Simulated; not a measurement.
The calculation used an electronic-structure code, DFT PBE, scalar-relativistic, plane waves, PAW. Settings: cutoff 420 eV, Γ-centred meshes spaced at most about 0.3 Å⁻¹, and about 0.25 Å⁻¹ or finer for metals (2π included), Gaussian smearing. No spin polarisation in the final relaxations.

Temperature and zero-point effects are left out. All come from trial cells, and lower structures may exist.

Question: Which of these relaxed structures of P is the lowest in energy?
A.

```xyz
8
Lattice="-4.1268 4.1268 2.4572 4.1268 -4.1268 2.4572 4.1268 4.1268 -2.4572" Properties=species:S:1:pos:R:3 pbc="T T T"
P    -1.2181    2.9087    1.1075
P     1.2181    5.3449    1.1075
P     5.3449   -1.2181    1.1075
P     2.9087    1.2181    1.1075
P     1.2181    2.9087    1.3496
P    -1.2181    5.3449    1.3496
P     2.9087   -1.2181    1.3496
P     5.3449    1.2181    1.3496
```

B.

```xyz
1
Lattice="2.4445 0.0000 0.0000 0.0000 2.4445 0.0000 0.0000 0.0000 2.4445" Properties=species:S:1:pos:R:3 pbc="T T T"
P     0.0000    0.0000    0.0000
```

C.

```xyz
6
Lattice="3.6750 0.0000 0.0000 -1.8375 3.1826 0.0000 0.0000 0.0000 9.0220" Properties=species:S:1:pos:R:3 pbc="T T T"
P     0.0000    0.0000    4.5110
P     0.0000    0.0000    0.0000
P     1.8375    1.0609    3.3108
P     0.0000    2.1218    5.7113
P     0.0000    2.1218    7.8218
P     1.8375    1.0609    1.2003
```

D.

```xyz
8
Lattice="2.6709 -11.8558 0.0000 2.6709 11.8558 0.0000 0.0000 0.0000 3.2600" Properties=species:S:1:pos:R:3 pbc="T T T"
P     4.0032   -0.7571    2.4450
P     1.3386   -0.7571    2.4450
P     4.0032    0.7571    0.8150
P     1.3386    0.7571    0.8150
P     1.5154    6.6795    2.4450
P     3.8265    6.6795    2.4450
P     1.5154   -6.6795    0.8150
P     3.8265   -6.6795    0.8150
```

Answer: B. It has the simple cubic type, space group Pm-3m (No. 221); the next, D, with space group Cmcm (No. 63), lies 51 meV/atom higher. Counting all near atoms (those within 1.25 times the shortest such distance or 1.15 times the sum of covalent radii; a plus sign parts nearer from farther groups; a slash parts the counts of unlike sites), the lowest has P 6 and the next has P 3/2+2.

Weakly bound directions are ill-defined at this level, which has no dispersion term (Cmcm), and this can change margins and order among such cells. Cells relaxed within their symmetry can be saddle points. The part of the Crystallography Open Database at hand lists P in space groups No. 2, 13, 64, 123; no cell shown has one of them. Some structure types and database cells were kept out of the candidates from the start, so a known form may be missing.

Run times: 4 of the runs behind this (PBE cell relaxation) took 11 s to 3.1 min of wall time each, on one thread of Arm Neoverse V1 or Arm Neoverse V2. Launch command: `dft run input.yaml --threads 1 --pin off --max-ram 2560MiB --backend cpu --events-out ev --progress --plain --runs-dir out`. The hosts were shared, so the times are rough. The program was a development build.
